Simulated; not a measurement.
**Calculated field gradients at the nuclei for Sn₂S₃**

The cell is an entry of the Crystallography Open Database (COD) whose atoms were relaxed with PBE, the cell held.

Space group Pnma (No. 62); a = 8.8640, b = 3.7470, c = 14.0200 Å.

```
site  Wyckoff  site symmetry       x       y       z
 Sn1       4c            .m.  0.1663  0.2500  0.9478
 Sn5       4c            .m.  0.4902  0.7500  0.8303
  S9       4c            .m.  0.2891  0.2500  0.7857
 S13       4c            .m.  0.9806  0.7500  0.8919
 S17       4c            .m.  0.3426  0.7500  0.0059
```

One atom of each set is listed.

Computed with an electronic-structure code: DFT, r2SCAN, plane waves and PAW, scalar-relativistic, 500 eV cutoff, Γ-centred 4×9×3 k-points, Fermi–Dirac smearing 0.02 eV.

V_zz is the principal component of the electric field gradient with the largest magnitude, η = (V_xx − V_yy)/V_zz and C_Q = eQV_zz/h.

33S: I = 3/2, Q = -69.40 mb. Quadrupole moments are those of Pyykkö's year-2017 table.

Problem. What field gradients does the calculation give at each kind of site?

Solution. 

```json
{"site": "Sn1", "atoms": "4", "first shell": "6 S at 2.52–2.61 Å", "V_xx, V_yy, V_zz (10²¹ V/m²)": "0.39, 2.40, -2.79", "η": "0.72", "C_Q (MHz)": "–"}
{"site": "Sn5", "atoms": "4", "first shell": "3 S at 2.66–2.79 Å; also 3 S at 3.12–3.31 Å", "V_xx, V_yy, V_zz (10²¹ V/m²)": "2.07, 11.38, -13.45", "η": "0.69", "C_Q (MHz)": "–"}
{"site": "S9", "atoms": "4", "first shell": "3 Sn at 2.52–2.66 Å", "V_xx, V_yy, V_zz (10²¹ V/m²)": "-2.42, -2.81, 5.23", "η": "0.07", "C_Q (MHz)": "-8.77"}
{"site": "S13", "atoms": "4", "first shell": "4 Sn at 2.60–3.12 Å", "V_xx, V_yy, V_zz (10²¹ V/m²)": "1.45, 2.44, -3.90", "η": "0.25", "C_Q (MHz)": "6.54"}
{"site": "S17", "atoms": "4", "first shell": "3 Sn at 2.57–2.79 Å; also 2 Sn at 3.31 Å", "V_xx, V_yy, V_zz (10²¹ V/m²)": "0.14, 5.38, -5.52", "η": "0.95", "C_Q (MHz)": "9.26"}
```

At Sn5 V_zz stands upright on the plane through its three neighbours (within 10°).

Sn has no stable isotope with a ground-state quadrupole moment in the table, so no C_Q is given.

The largest force is 0.3 eV/Å, so the atoms aren't at the calculated equilibrium and relaxing them would move these values. Without spin–orbit coupling (the program notes it for Sn) the gradients can shift by some per cent, and by up to a factor of two, as the program warns. With these PAW files V_zz is typically within 2 to 3 % of all-electron values, but misses above 10 % occur on Sn. Where η is near 1 the sign of V_zz means little.

Hardware: 4 threads of Arm Neoverse V1 (aarch64; 8 cores open to the job, memory cap 8.0 GiB, no GPU), a shared host with a load of 0.7 a core. Wall time 86 s, CPU time 5.6 min, peak memory 3.3 GiB.
